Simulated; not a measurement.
These are results of an electronic-structure code, DFT PBE, scalar-relativistic, plane waves, PAW, not measurements. All cells share a 420 eV cutoff and Γ-centred k meshes spaced at most about 0.3 Å⁻¹ (about 0.25 or finer for metals, 2π included). Collinear spin in cells that started with moments and kept them past the coarse steps, no spin elsewhere.

All energies are static (0 K, no zero-point motion). All come from trial cells, and lower structures may exist.

Question: Order these relaxed structures of Na2RuO3 by energy, lowest first, with the energy over the lowest of them.
A.

```
CELL_PARAMETERS angstrom
4.33190 0.00000 0.00000
-2.16595 3.75153 0.00000
0.00000 0.00000 6.46790
ATOMIC_POSITIONS crystal
Na 0.33333 0.66667 0.00000
Na 0.33333 0.66667 0.50000
Ru 0.66667 0.33333 0.50000
O 0.66667 0.33333 0.77140
O 0.66667 0.33333 0.22860
O 0.00000 0.00000 0.50000
```

B.

```
CELL_PARAMETERS angstrom
4.11354 0.00000 0.00000
0.00000 4.11354 0.00000
0.00000 0.00000 4.27108
ATOMIC_POSITIONS crystal
Na 0.00000 0.00000 0.00000
Na 0.00000 0.00000 0.50000
Ru 0.50000 0.50000 0.50000
O 0.00000 0.50000 0.50000
O 0.50000 0.00000 0.50000
O 0.50000 0.50000 0.00000
```

Answer: B (0 meV/atom), A (217 meV/atom). Forms: B P4/mmm, moments up to 1.4 μB; A P-6m2, no spin. Counting O atoms around Na and Ru (those within 1.25 times the shortest such distance or 1.15 times the sum of covalent radii; the shortest distance is added where it is long for a bond; a slash parts the counts of unlike sites): B has Na 4/12 from 2.9 Å, Ru 6; A has Na 6 from 2.9 Å/3+6, Ru 2.

The magnetic state reached may not be the lowest. Cells relaxed within their symmetry can be saddle points. The part of the Crystallography Open Database at hand lists Na2RuO3 in space group No. 15, which no cell shown has. Some structure types and database cells were kept out of the candidates from the start, so a known form may be missing.

Timing: of two of the runs behind this (PBE cell relaxation; inputs of 6 atoms), the shorter took 1.9 min of wall time and the longer 4.2 min, on one thread of Intel Xeon 6975P-C (Granite Rapids). Launch command: `dft run input.yaml --threads 1 --pin off --max-ram 2560MiB --backend cpu --events-out ev --progress --plain --runs-dir out`. The hosts were shared with other jobs. The program was a development build.
